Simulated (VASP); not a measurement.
A VASP 6.6.1 relaxation on RbCl

INCAR

```
ISIF = 3
SIGMA = 0.02
PREC = Accurate
LREAL = .FALSE.
LCHARG = .FALSE.
LWAVE = .FALSE.
ISMEAR = -1
IBRION = 1
NBANDS = 15
NELM = 120
GGA = CA
ENCUT = 600
EDIFFG = -5E-3
LASPH = .TRUE.
EDIFF = 1E-7
NSW = 40
```

KPOINTS

```
KPOINTS created by Atomic Simulation Environment
0
Gamma
6 6 6
0 0 0
```

POSCAR

```
Rb Cl
 1.0000000000000000
     0.0000000000000000    3.3481350697271832    3.3481350697271832
     3.3481350697271832    0.0000000000000000    3.3481350697271832
     3.3481350697271832    3.3481350697271832    0.0000000000000000
 Rb  Cl
   1   1
Cartesian
  0.0000000000000000  0.0000000000000000 -0.0000000000000000
  3.3481350697271832  3.3481350697271832  3.3481350697271832
```

The recommended LDA PAW datasets give the neutral cell 16 valence electrons.

Command

```
mpirun -np 1 vasp_std
```

OSZICAR

```
N       E                     dE             d eps       ncg     rms          rms(c)
DAV:   1     0.869891441313E+02    0.86989E+02   -0.73187E+03   480   0.104E+03
DAV:   2    -0.125311193906E+01   -0.88242E+02   -0.80365E+02   689   0.179E+02
DAV:   3    -0.736740923761E+01   -0.61143E+01   -0.60873E+01   655   0.473E+01
DAV:   4    -0.757171986384E+01   -0.20431E+00   -0.20428E+00   726   0.791E+00
DAV:   5    -0.757345151625E+01   -0.17317E-02   -0.17316E-02   656   0.749E-01    0.293E+00
DAV:   6    -0.722848090698E+01    0.34497E+00   -0.46519E-01   592   0.330E+00    0.220E+00
DAV:   7    -0.719132267441E+01    0.37158E-01   -0.76428E-02   627   0.150E+00    0.127E+00
DAV:   8    -0.718976890000E+01    0.15538E-02   -0.10752E-02   685   0.606E-01    0.172E-01
DAV:   9    -0.718996607096E+01   -0.19717E-03   -0.10879E-03   606   0.161E-01    0.799E-02
DAV:  10    -0.719006286833E+01   -0.96797E-04   -0.15149E-04   529   0.767E-02    0.670E-03
...
DAV:   7    -0.726787150236E+01    0.61288E-07   -0.61385E-07   728   0.435E-03
   4 F= -.72678715E+01 E0= -.72678715E+01  d E =-.119368E-02
       N       E                     dE             d eps       ncg     rms          rms(c)
DAV:   1    -0.726803088348E+01   -0.15932E-03   -0.26320E-03   550   0.325E-01    0.675E-02
DAV:   2    -0.726790665321E+01    0.12423E-03   -0.25123E-04   560   0.950E-02    0.252E-02
DAV:   3    -0.726788185383E+01    0.24799E-04   -0.63768E-05   656   0.467E-02    0.113E-02
DAV:   4    -0.726788178283E+01    0.71007E-07   -0.79331E-06   767   0.123E-02    0.457E-03
DAV:   5    -0.726788196890E+01   -0.18607E-06   -0.47446E-07   732   0.417E-03    0.172E-03
DAV:   6    -0.726788198024E+01   -0.11340E-07   -0.40662E-08   303   0.157E-03
   5 F= -.72678820E+01 E0= -.72678820E+01  d E =-.104779E-04
```

From OUTCAR

```
k-points           NKPTS =     16   k-points in BZ     NKDIM =     16   number of bands    NBANDS=     15

   NELECT =      16.0000    total number of electrons

   dimension x,y,z NGX =    40 NGY =   40 NGZ =   40
   dimension x,y,z NGXF=    80 NGYF=   80 NGZF=   80

  energy-cutoff  :      600.00
  volume of cell :       65.09
      direct lattice vectors                 reciprocal lattice vectors
     0.000000000  3.192743031  3.192743031    -0.156605150  0.156605150  0.156605150
     3.192743031  0.000000000  3.192743031     0.156605150 -0.156605150  0.156605150
     3.192743031  3.192743031 -0.000000000     0.156605150  0.156605150 -0.156605150

 k-points in reciprocal lattice and weights: KPOINTS created by Atomic Simulation Env
   0.00000000  0.00000000  0.00000000       0.005
   0.16666667  0.00000000  0.00000000       0.037
   0.33333333  0.00000000  0.00000000       0.037
   0.50000000  0.00000000  0.00000000       0.019
   0.16666667  0.16666667  0.00000000       0.028
   0.33333333  0.16666667  0.00000000       0.111
   0.50000000  0.16666667  0.00000000       0.111
  -0.33333333  0.16666667  0.00000000       0.111
   ...

 E-fermi :  -1.2500

 k-point     1 :       0.0000    0.0000    0.0000
  band No.  band energies     occupation
      1     -25.3643      2.00000
      2     -13.7683      2.00000
      3      -9.4780      2.00000
      4      -9.4780      2.00000
      5      -9.4780      2.00000
      6      -1.7760      2.00000
      7      -1.7760      2.00000
      8      -1.7760      2.00000
      9       3.0670      0.00000
     10       5.9702      0.00000
     11       5.9702      0.00000
     12       5.9702      0.00000
     13       7.0831      0.00000
     14       7.0831      0.00000
     15      10.0626      0.00000

 k-point     2 :       0.1667    0.0000    0.0000
  band No.  band energies     occupation
      1     -25.3575      2.00000
      2     -13.7950      2.00000
      3      -9.4819      2.00000
      4      -9.4819      2.00000
      5      -9.4640      2.00000
      6      -2.1070      2.00000
      7      -1.8972      2.00000
      8      -1.8972      2.00000
      9       3.7705      0.00000
     10       5.7800      0.00000
     11       6.3536      0.00000
     12       6.3536      0.00000
     13       7.5622      0.00000
     14       7.5622      0.00000
     15      11.2600      0.00000

 k-point     3 :       0.3333    0.0000    0.0000
  band No.  band energies     occupation
      1     -25.3439      2.00000
      2     -13.8476      2.00000
      3      -9.4894      2.00000
      4      -9.4894      2.00000
      5      -9.4368      2.00000
      6      -2.6370      2.00000
      7      -2.1226      2.00000
      8      -2.1226      2.00000
      9       5.1857      0.00000
     10       5.8451      0.00000
     11       7.4212      0.00000
     12       7.4212      0.00000
     13       8.7542      0.00000
     14       8.7542      0.00000
     15      11.4301      0.00000

 ...

  Total       -0.0036504     -0.0036504     -0.0036504      0.0000000      0.0000000     -0.0000000
  in kB       -0.0898528     -0.0898528     -0.0898528      0.0000000      0.0000000     -0.0000000
  external PRESSURE =      -0.0898528 kB  Pullay stress =       0.0000000 kB

 POSITION                                       TOTAL-FORCE (eV/Angst)
 -----------------------------------------------------------------------------------
      0.00000     -0.00000      0.00000        -0.000000      0.000000      0.000000
      3.19274      3.19274      3.19274         0.000000     -0.000000     -0.000000
 -----------------------------------------------------------------------------------
    total drift:                                0.000000     -0.000000      0.000000

  FREE ENERGIE OF THE ION-ELECTRON SYSTEM (eV)
  ---------------------------------------------------
  free  energy   TOTEN  =        -7.2678819802 eV

  energy  without entropy=       -7.2678819802  energy(sigma->0) =       -7.26788198
```

| ionic step | ΔE (meV/atom) | volume (Å³) | largest force (eV/Å) | pressure (GPa) | electronic steps |
| --- | --- | --- | --- | --- | --- |
| 1 | 0.0 | 75.07 | 0.000 | -2.15 | 13 |
| 2 | -29.1 | 69.72 | 0.000 | -1.26 | 9 |
| 3 | -38.3 | 64.01 | 0.000 | 0.37 | 9 |
| 4 | -38.9 | 65.17 | 0.000 | -0.03 | 7 |
| 5 | -38.9 | 65.09 | 0.000 | -0.01 | 6 |

It converged. Results: relaxed cell vector lengths 4.515, 4.515, 4.515 Å; relaxed cell volume 65.09 Å³.

 The volume moved far on the plane waves of the start cell, so a restart from CONTCAR is due.

On sound settings the LDA relaxation ends at 65.00 Å³.

The run took about 91 s on one core of a shared host (Intel Xeon Platinum 8488C) and held 0.2 GiB at most.
